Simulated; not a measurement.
## Be, diamond: geometry optimisation

Level of theory: DFT, r2SCAN, plane waves (500 eV) with PAW, scalar-relativistic. (PAW data from PBE, frozen cores regenerated.)

k-point mesh 12×12×12, Fermi-Dirac smearing 0.1 eV, no spin polarisation. Cell and atoms relax.

Starting structure:

```
Be
1.0
     0.00000    2.22075    2.22075
     2.22075    0.00000    2.22075
     2.22075    2.22075    0.00000
Be
2
Direct
  0.12500 0.12500 0.12500
  0.87500 0.87500 0.87500
```

Task: What cell does the relaxation end in?

Result: Fd-3m with a = 4.932 Å; 15.00 Å³ per atom against 10.95 at the start (36.9 %).

Task: How much energy does the relaxation gain?

Result: 226.3 meV per atom.

Path of the relaxation (the plane waves are chosen anew near the end, which can shift the energy a little):

```tsv
step	E − E(final) (meV/atom)	V (Å³/atom)	P (GPa)	max force (eV/Å)
0	226.33	10.952	22.52	0.000
1	61.26	12.667	9.52	0.000
2	4.64	14.302	2.18	0.000
3	0.28	15.128	-0.38	0.000
4	0.12	14.996	-0.01	0.000
5	0.00	14.996	0.00	0.000
```

Cost: the r2SCAN relaxation behind this (2 atoms in its input) took 15 s (wall time) on one thread of Intel Xeon Platinum 8259CL (Skylake/Cascade Lake). The host was shared, and the program was a development build.
